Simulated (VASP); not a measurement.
# WS (Pm-3m) in VASP: reference runs

How does WS come out in PBE? The cell is run as given.

Everything below comes from runs of VASP 6.6.1. Logs are shortened: lines on timing, memory, paths and dates and some standing lists are left out, and cuts for length are marked.

## (1) The structure

Symmetry: Pm-3m, No. 221, cubic system. Conventional cell: a = 3.445 Å, b = 3.445 Å, c = 3.445 Å, α = 90.00°, β = 90.00°, γ = 90.00°. Around W (site symmetry m-3m) lie 8 S at 2.98 Å. Around S (site symmetry m-3m) lie 8 W at 2.98 Å.

The cell was built by a generator and needn't be a form met in nature.

## (2) Single point, PBE

INCAR reads:

```
SYSTEM = WS
PREC = Accurate ; ENCUT = 520
EDIFF = 1E-7 ; ISMEAR = -1
SIGMA = 0.05 ; LREAL = .False.
LASPH = .True. ; NELM = 100
ALGO = Normal ; ISIF = 2
LWAVE = .False. ; LCHARG = .False.
GGA = PE ; NBANDS = 17
```

KPOINTS reads:

```
Automatic mesh
0
Gamma
  8 8 8
  0 0 0
```

POSCAR reads:

```
WS
1.0
    3.4448484800      0.0000000000      0.0000000000
    0.0000000000      3.4448484800      0.0000000000
    0.0000000000      0.0000000000      3.4448484800
W S
1 1
Direct
    0.5000000000      0.5000000000      0.5000000000
    0.0000000000      0.0000000000      0.0000000000
```

Potentials or basis: VASP PAW PBE potentials, release 64 (W_sv, S).

Command:

```sh
> cat potpaw_PBE.64/W_sv/POTCAR potpaw_PBE.64/S/POTCAR > POTCAR
> mpirun -np 1 vasp_std > vasp.out
```

OUTCAR:

```text
SYSTEM = WS
   PREC = Accurate
   ENCUT = 520
   EDIFF = 1E-7
   ISMEAR = -1
   LREAL = .False.
   LASPH = .True.
   NELM = 100
   ISIF = 2
   GGA = PE

 ion  position               nearest neighbor table
   1  0.500  0.500  0.500-   2 2.98   2 2.98   2 2.98   2 2.98   2 2.98   2 2.98   2 2.98   2 2.98

   2  0.000  0.000  0.000-   1 2.98   1 2.98   1 2.98   1 2.98   1 2.98   1 2.98   1 2.98   1 2.98

  LATTYP: Found a simple cubic cell.
 ALAT       =     3.4448484800

  Lattice vectors:

 A1 = (   3.4448484800,   0.0000000000,   0.0000000000)
 A2 = (   0.0000000000,   3.4448484800,   0.0000000000)
 A3 = (   0.0000000000,   0.0000000000,   3.4448484800)

Analysis of symmetry for initial positions (statically):
=====================================================================
 Subroutine PRICEL returns:
 Original cell was already a primitive cell.

 Routine SETGRP: Setting up the symmetry group for a
 simple cubic supercell.

 Subroutine GETGRP returns: Found 48 space group operations
 (whereof 48 operations were pure point group operations)
 out of a pool of 48 trial point group operations.

The static configuration has the point symmetry O_h .

Analysis of symmetry for dynamics (positions and initial velocities):
=====================================================================
 Subroutine PRICEL returns:
 Original cell was already a primitive cell.

 Routine SETGRP: Setting up the symmetry group for a
 simple cubic supercell.

 Subroutine GETGRP returns: Found 48 space group operations
 (whereof 48 operations were pure point group operations)
 out of a pool of 48 trial point group operations.

The dynamic configuration has the point symmetry O_h .

 Subroutine INISYM returns: Found 48 space group operations
 (whereof 48 operations are pure point group operations),
 and found     1 'primitive' translations

----------------------------------------------------------------------------------------

                                     Primitive cell

  volume of cell :      40.8800

  direct lattice vectors                    reciprocal lattice vectors
     3.444848480  0.000000000  0.000000000     0.290288530  0.000000000  0.000000000
     0.000000000  3.444848480  0.000000000     0.000000000  0.290288530  0.000000000
     0.000000000  0.000000000  3.444848480     0.000000000  0.000000000  0.290288530

  length of vectors
     3.444848480  3.444848480  3.444848480     0.290288530  0.290288530  0.290288530

  position of ions in fractional coordinates (direct lattice)
     0.500000000  0.500000000  0.500000000
     0.000000000  0.000000000  0.000000000

  ion indices of the primitive-cell ions
   primitive index   ion index
                 1           1
                 2           2

----------------------------------------------------------------------------------------

 KPOINTS: Automatic mesh

Automatic generation of k-mesh.
 Grid dimensions read from file:
 generate k-points for:    8    8    8

 Generating k-lattice:

  Cartesian coordinates                     Fractional coordinates (reciprocal lattice)
     0.036286066  0.000000000  0.000000000     0.125000000  0.000000000  0.000000000
     0.000000000  0.036286066  0.000000000     0.000000000  0.125000000  0.000000000
     0.000000000  0.000000000  0.036286066     0.000000000  0.000000000  0.125000000

  Length of vectors
     0.036286066  0.036286066  0.036286066

  Shift w.r.t. Gamma in fractional coordinates (k-lattice)
     0.000000000  0.000000000  0.000000000

 Subroutine IBZKPT returns following result:
 ===========================================

 Found     35 irreducible k-points:

 Following reciprocal coordinates:
            Coordinates               Weight
  0.000000  0.000000  0.000000      1.000000
  0.125000  0.000000  0.000000      6.000000
  0.250000  0.000000  0.000000      6.000000
  0.375000  0.000000  0.000000      6.000000
  0.500000  0.000000  0.000000      3.000000
  0.125000  0.125000  0.000000     12.000000
[... 16 lines left out ...]
  0.375000  0.375000  0.125000     24.000000
  0.500000  0.375000  0.125000     24.000000
 [... further k-points ...]
   k-points           NKPTS =     35   k-points in BZ     NKDIM =     35   number of bands    NBANDS=     17
   number of dos      NEDOS =    301   number of ions     NIONS =      2
   total plane-waves  NPLWV =  21952
   dimension x,y,z NGX =    28 NGY =   28 NGZ =   28
   dimension x,y,z NGXF=    56 NGYF=   56 NGZF=   56
   ions per type =               1   1
   NGX,Y,Z   is equivalent  to a cutoff of  13.51, 13.51, 13.51 a.u.
   NGXF,Y,Z  is equivalent  to a cutoff of  27.03, 27.03, 27.03 a.u.
 SYSTEM =  WS
   PREC   = accura    normal or accurate (medium, high low for compatibility)
   ISTART =      0    job   : 0-new  1-cont  2-samecut
   ICHARG =      2    charge: 1-file 2-atom 10-const
   ISPIN  =      1    spin polarized calculation?
   LNONCOLLINEAR =      F non collinear calculations
   LSORBIT =      F    spin-orbit coupling
   LASPH  =      T    aspherical Exc in radial PAW
   ENCUT  =  520.0 eV  38.22 Ry    6.18 a.u.   6.41  6.41  6.41*2*pi/ulx,y,z
   NELM   =    100;   NELMIN=  2; NELMDL= -5     # of ELM steps
   EDIFF  = 0.1E-06   stopping-criterion for ELM
   LREAL  =      F    real-space projection
   EDIFFG = 0.1E-05   stopping-criterion for IOM
   NSW    =      0    number of steps for IOM
   IBRION =     -1    ionic relax: 0-MD 1-quasi-New 2-CG
   NFREE  =      0    steps in history (QN), initial steepest desc. (CG)
   ISIF   =      2    stress and relaxation
   ISYM   =      2    0-nonsym 1-usesym 2-fastsym
   POTIM  = 0.5000    time-step for ionic-motion
   TEBEG  =    0.0;   TEEND  =   0.0 temperature during run
   PSTRESS=    0.0 pullay stress
   NELECT =      20.0000    total number of electrons
   NUPDOWN=      -1.0000    fix difference up-down
   EMIN   =  10.00;   EMAX   =-10.00  energy-range for DOS
   EFERMI =   0.00;   METHOD = LEGACY
   ISMEAR =    -1;   SIGMA  =   0.05  broadening in eV -4-tet -1-fermi 0-gaus
   EFERMI_NEDOS =   21; number of points for ismear=-14 and -15
   IALGO  =     38    algorithm
   IMIX   =      4    mixing-type and parameters
     AMIX     =   0.40;   BMIX     =  1.00
     AMIX_MAG =   1.60;   BMIX_MAG =  1.00
  volume/ion in A,a.u.               =      20.44       137.94
  Fermi-wavevector in a.u.,A,eV,Ry     =   1.289975  2.437700 22.640586  1.664036
  Thomas-Fermi vector in A             =   2.421835
   LORBIT       =      0    0 simple, 1 ext, 2 COOP (PROOUT), +10 PAW based schemes
   GGA     = PE    functional components
   LHFCALC =     F    Hartree Fock is set to
   AEXX    =    0.0000 exact exchange contribution
   IVDW    =     0    specifies the selected vdW correction
   LEPSILON=     F    determine dielectric tensor
   LRPA    =     F    only Hartree local field effects (RPA)
 non-spin polarized calculation
  energy-cutoff  :      520.00
  volume of cell :       40.88
 maximum number of plane-waves:      1141
 NGX is ok and might be reduce to    28
   NGX = 13   NGY = 13   NGZ = 13

 number of electron      20.0000007 magnetization

 Free energy of the ion-electron system (eV)
  ---------------------------------------------------
  ext. energy  EPLUGINS =         0.00000000
  ---------------------------------------------------
  free energy    TOTEN  =       -14.31142134 eV

  energy without entropy =      -14.28195438  energy(sigma->0) =      -14.29668786

 E-fermi :   7.0614     XC(G=0): -11.1438

 val. band max:        7.0596664761   @ k =   0.2500   0.2500   0.0000
 cond. band min:       7.0805199967   @ k =   0.3750   0.2500   0.0000
 fundamental gap:      0.0208535206
 Fermi energy:         7.0614257141

 k-point     1 :       0.0000    0.0000    0.0000
  band No.  band energies     occupation
      1     -67.8316      2.00000
      2     -31.8832      2.00000
      3     -31.8832      2.00000
      4     -31.8832      2.00000
      5      -7.4282      2.00000
      6       4.6137      2.00000
[... 9 lines left out ...]
     16      15.6384      0.00000
     17      20.2668      0.00000

 k-point     2 :       0.1250    0.0000    0.0000
  band No.  band energies     occupation
      1     -67.8313      2.00000
      2     -31.8951      2.00000
      3     -31.8822      2.00000
      4     -31.8822      2.00000
      5      -7.3079      2.00000
      6       3.1463      2.00000
[... 9 lines left out ...]
     16      15.9005      0.00000
     17      18.5163      0.00000

 k-point     3 :       0.2500    0.0000    0.0000
  band No.  band energies     occupation
      1     -67.8305      2.00000
      2     -31.9236      2.00000
      3     -31.8799      2.00000
      4     -31.8799      2.00000
      5      -6.9890      2.00000
      6       1.5040      2.00000
[... 9 lines left out ...]
     16      15.5750      0.00000
     17      16.5590      0.00000

 k-point     4 :       0.3750    0.0000    0.0000
  band No.  band energies     occupation
      1     -67.8297      2.00000
      2     -31.9519      2.00000
      3     -31.8775      2.00000
      4     -31.8775      2.00000
      5      -6.6142      2.00000
      6       0.2832      2.00000
[... 9 lines left out ...]
     16      13.5409      0.00000
     17      15.1128      0.00000

 k-point     5 :       0.5000    0.0000    0.0000
  band No.  band energies     occupation
      1     -67.8294      2.00000
      2     -31.9636      2.00000
      3     -31.8766      2.00000
      4     -31.8766      2.00000
      5      -6.4353      2.00000
      6      -0.1838      2.00000
[... 9 lines left out ...]
     16      12.9038      0.00000
     17      14.5424      0.00000

 k-point     6 :       0.1250    0.1250    0.0000
  band No.  band energies     occupation
      1     -67.8310      2.00000
      2     -31.8944      2.00000
      3     -31.8937      2.00000
      4     -31.8813      2.00000
      5      -7.1947      2.00000
      6       2.9397      2.00000
[... 9 lines left out ...]
     16      15.8475      0.00000
     17      16.9089      0.00000

 k-point     7 :       0.2500    0.1250    0.0000
  band No.  band energies     occupation
      1     -67.8302      2.00000
      2     -31.9224      2.00000
      3     -31.8916      2.00000
      4     -31.8789      2.00000
      5      -6.8960      2.00000
      6       1.5950      2.00000
[... 9 lines left out ...]
     16      14.8759      0.00000
     17      16.4231      0.00000

 k-point     8 :       0.3750    0.1250    0.0000
  band No.  band energies     occupation
      1     -67.8294      2.00000
      2     -31.9507      2.00000
      3     -31.8891      2.00000
      4     -31.8766      2.00000
      5      -6.5492      2.00000
      6       0.4646      2.00000
[... 9 lines left out ...]
     16      13.7975      0.00000
     17      15.4965      0.00000
[... 203 lines left out ...]
      1     -67.8287      2.00000
      2     -31.9610      2.00000
      3     -31.8874      2.00000
      4     -31.8868      2.00000
      5      -6.3311      2.00000
      6       0.2279      2.00000
[... 9 lines left out ...]
     16      14.0556      0.00000
     17      14.3055      0.00000

 k-point    20 :       0.2500    0.2500    0.1250
  band No.  band energies     occupation
      1     -67.8291      2.00000
      2     -31.9192      2.00000
      3     -31.9179      2.00000
      4     -31.8881      2.00000
      5      -6.5728      2.00000
      6       1.7630      2.00000
[... 9 lines left out ...]
     16      15.6519      0.00000
     17      16.0812      0.00000

 k-point    21 :       0.3750    0.2500    0.1250
  band No.  band energies     occupation
      1     -67.8283      2.00000
      2     -31.9464      2.00000
      3     -31.9158      2.00000
      4     -31.8857      2.00000
      5      -6.3114      2.00000
      6       1.1036      2.00000
[... 9 lines left out ...]
     16      15.0194      0.00000
     17      15.6372      0.00000

 k-point    22 :       0.5000    0.2500    0.1250
  band No.  band energies     occupation
      1     -67.8280      2.00000
      2     -31.9579      2.00000
      3     -31.9147      2.00000
      4     -31.8847      2.00000
      5      -6.1925      2.00000
      6       0.7713      2.00000
[... 9 lines left out ...]
     16      14.4959      0.00000
     17      15.5466      0.00000

 k-point    23 :       0.3750    0.3750    0.1250
  band No.  band energies     occupation
      1     -67.8275      2.00000
      2     -31.9437      2.00000
      3     -31.9431      2.00000
      4     -31.8834      2.00000
      5      -6.1254      2.00000
      6       1.5349      2.00000
[... 9 lines left out ...]
     16      14.8761      0.00000
     17      16.6505      0.00000

 k-point    24 :       0.5000    0.3750    0.1250
  band No.  band energies     occupation
      1     -67.8272      2.00000
      2     -31.9547      2.00000
      3     -31.9421      2.00000
      4     -31.8824      2.00000
      5      -6.0429      2.00000
      6       1.4782      2.00000
[... 9 lines left out ...]
     16      14.5047      0.00000
     17      16.9671      0.00000

 [... further k-points ...]

------------------------ aborting loop because EDIFF is reached ----------------------------------------

  FORCE on cell =-STRESS in cart. coord.  units (eV):
  Direction    XX          YY          ZZ          XY          YZ          ZX
  --------------------------------------------------------------------------------------
  -------------------------------------------------------------------------------------
  Total       -9.0638833     -9.0638833     -9.0638833      0.0000000      0.0000000      0.0000000
  in kB     -355.2339888   -355.2339888   -355.2339888      0.0000000      0.0000000      0.0000000
  external PRESSURE =    -355.2339888 kB  Pullay stress =       0.0000000 kB

 VOLUME and BASIS-vectors are now :
 -----------------------------------------------------------------------------
  energy-cutoff  :      520.00
  volume of cell :       40.88
      direct lattice vectors                 reciprocal lattice vectors
     3.444848480  0.000000000  0.000000000     0.290288530  0.000000000  0.000000000
     0.000000000  3.444848480  0.000000000     0.000000000  0.290288530  0.000000000
     0.000000000  0.000000000  3.444848480     0.000000000  0.000000000  0.290288530

 POSITION                                       TOTAL-FORCE (eV/Angst)
 -----------------------------------------------------------------------------------
      1.72242      1.72242      1.72242         0.000000      0.000000      0.000000
      0.00000      0.00000      0.00000         0.000000      0.000000      0.000000
 -----------------------------------------------------------------------------------
    total drift:                                0.000000      0.000000      0.000000

  FREE ENERGIE OF THE ION-ELECTRON SYSTEM (eV)
  ---------------------------------------------------
  free  energy   TOTEN  =       -14.3114213395 eV

  energy  without entropy=      -14.2819543767  energy(sigma->0) =      -14.29668786
```

It took 13 s on 1 thread of AMD EPYC 9R45 (Zen 5), shared host; peak memory 0.14 GiB.

Results:

```
Free energy            : -14.3114 eV
Pressure               : -35.5 GPa
Band gap on the k mesh : none (metal or under the smearing width)
```

Caveat: the pressure on the cell as given is tens of GPa. The run has no spin-orbit coupling, so splittings on W are missing.
